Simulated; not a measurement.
Level of theory: DFT PBE, scalar-relativistic, plane waves, PAW. All cells share a 420 eV cutoff and Γ-centred k meshes spaced at most about 0.3 Å⁻¹ (about 0.25 or finer for metals, 2π included). No spin polarisation.

Temperature and zero-point effects are left out.

Two forms of Sn₂GeP₂ were relaxed alike.

A.

```yaml
crystal:
  lattice:
    - [-2.57010, 2.57010, 4.42806]
    - [2.57010, -2.57010, 4.42806]
    - [2.57010, 2.57010, -4.42806]
  atoms:
    - { symbol: Sn, position: [0.33904, 0.33904, 0.00000] }
    - { symbol: Sn, position: [0.66096, 0.66096, 0.00000] }
    - { symbol: Ge, position: [0.00000, 0.00000, 0.00000] }
    - { symbol: P, position: [0.75000, 0.25000, 0.50000] }
    - { symbol: P, position: [0.25000, 0.75000, 0.50000] }
```

B.

```yaml
crystal:
  lattice:
    - [-2.68216, 2.68216, 3.85345]
    - [2.68216, -2.68216, 3.85345]
    - [2.68216, 2.68216, -3.85345]
  atoms:
    - { symbol: Sn, position: [0.25000, 0.75000, 0.50000] }
    - { symbol: Sn, position: [0.75000, 0.25000, 0.50000] }
    - { symbol: Ge, position: [0.00000, 0.00000, 0.00000] }
    - { symbol: P, position: [0.64632, 0.64632, 0.00000] }
    - { symbol: P, position: [0.35368, 0.35368, 0.00000] }
```

**Question.** Which placement of the atoms is lower in energy, and by how much?

**Answer.** B is lower, by 123 meV/atom. The two share one framework of sites and differ in which element sits where. A has space group I4/mmm (No. 139), 23.4 Å³/atom and no gap on its mesh; B has space group I4/mmm (No. 139), 22.2 Å³/atom and no gap. Counting Ge or P atoms around Sn (for each partner element, those within 1.25 times its shortest distance or 1.15 times the sum of covalent radii, where it is the nearest in units of that sum or under 1.3), A has Sn 5 and B has Sn 8. B holds P–P pairs (shortest 2.26 Å); in A the shortest P–P distance is 3.63 Å. The denser one is the lower, and pressure would at first widen the difference. Even the lower one lies +0.24 eV/atom against the reference forms of the elements (uncorrected), so neither is stable at this level. Both come from invented guesses. The lowest form computed isn't among them: it has space group P-3m1 (No. 164), 22.6 Å³/atom and lies 198 meV/atom below the best shown.
